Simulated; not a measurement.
**YAs under several functionals and dispersion corrections (calculated)**

Starting cell:

```cif
data_structure
_symmetry_space_group_name_H-M 'P 1'
_symmetry_Int_Tables_number 1
_cell_length_a 4.0913
_cell_length_b 4.0913
_cell_length_c 4.0913
_cell_angle_alpha 60.000
_cell_angle_beta 60.000
_cell_angle_gamma 60.000
_cell_volume 48.43
loop_
_atom_site_label
_atom_site_type_symbol
_atom_site_fract_x
_atom_site_fract_y
_atom_site_fract_z
_atom_site_occupancy
Y1 Y 0.50000 0.50000 0.50000 1
As1 As 0.00000 0.00000 0.00000 1
```

Plane waves and PAW, scalar-relativistic (no spin–orbit coupling), 8×8×8 k-mesh. No spin polarisation. In the setting of the table the starting cell (space group Fm-3m) has 4.091 × 4.091 × 4.091 Å, angles 60.0 / 60.0 / 60.0°. Each functional was followed to zero pressure by scaling the cell, shape and atoms held, then fitted over four more volumes within ±4 % of it.

(1) What cell, stiffness and gap does each give?

## Answers

(1) 
```csv
functional,V0 (Å³/atom),cell,B0 (GPa),B′ from the pressures,gap on the mesh,cutoff (eV)
BLYP + D3(BJ),23.74,"4.065 × 4.065 × 4.065 Å, angles 60.0 / 60.0 / 60.0°",82,4.5,zero (metallic on this mesh),420
revPBE + D3(BJ),23.52,"4.052 × 4.052 × 4.052 Å, angles 60.0 / 60.0 / 60.0°",84,4.0,zero (metallic on this mesh),420
revPBE + D4,23.96,"4.077 × 4.077 × 4.077 Å, angles 60.0 / 60.0 / 60.0°",81,4.2,zero (metallic on this mesh),420
PBE + D4,23.98,"4.078 × 4.078 × 4.078 Å, angles 60.0 / 60.0 / 60.0°",82,4.1,zero (metallic on this mesh),420
rPW86-PBE + rVV10,25.13,"4.143 × 4.143 × 4.143 Å, angles 60.0 / 60.0 / 60.0°",74,4.4,zero (metallic on this mesh),420
```

The volumes span 6.9 %, from revPBE + D3(BJ) to rPW86-PBE + rVV10. The stiffness doesn't follow the volume steadily: stiffest revPBE + D3(BJ) (84 GPa at 23.52 Å³/atom), softest rPW86-PBE + rVV10 (74 GPa at 25.13 Å³/atom), yet PBE + D4 is stiffer than revPBE + D4 in a larger cell (82 against 81 GPa).

Points behind the fit for BLYP + D3(BJ):

```tsv
V (Å³/atom)	E − Emin (meV/atom)	P (GPa)
22.792	10.43	3.67
23.267	2.48	1.73
23.742	0.00	0.00
24.216	2.34	-1.54
24.691	8.97	-2.94
```

All five functionals describe YAs as metallic at their own equilibrium volumes. This fits its known semimetallic character, in which As 4p states at the zone centre overlap in energy with Y 4d states at the zone boundary. Semilocal functionals tend to exaggerate this overlap, so the missing gap says little about carrier density.

The general softening with volume reflects weaker Y–As orbital overlap and electrostatic attraction at longer distance, though PBE + D4 departs slightly from it. With revPBE exchange and correlation held fixed, replacing D3(BJ) by D4 expands the cell from 23.52 to 23.96 Å³/atom, so the dispersion term alone matters even in this polar, densely packed solid. PBE and revPBE nearly coincide once D4 is added, which suggests that the fitted correction largely offsets their different exchange repulsion. The large, soft rPW86-PBE + rVV10 cell probably comes from more repulsive exchange that the nonlocal term doesn't fully compensate, but the two contributions can't be separated here.

Run times: 30 of the runs behind this (inputs of 2 atoms) took 0.49 to 0.74 s of wall time each (median 0.54 s), on 4 threads of Arm Neoverse V1. Launch command: `dft run input.yaml --threads 4 --pin off --max-ram 8192MiB --backend cpu --events-out ev --progress --plain --runs-dir out`. The hosts were shared with other jobs. The program was a development build.
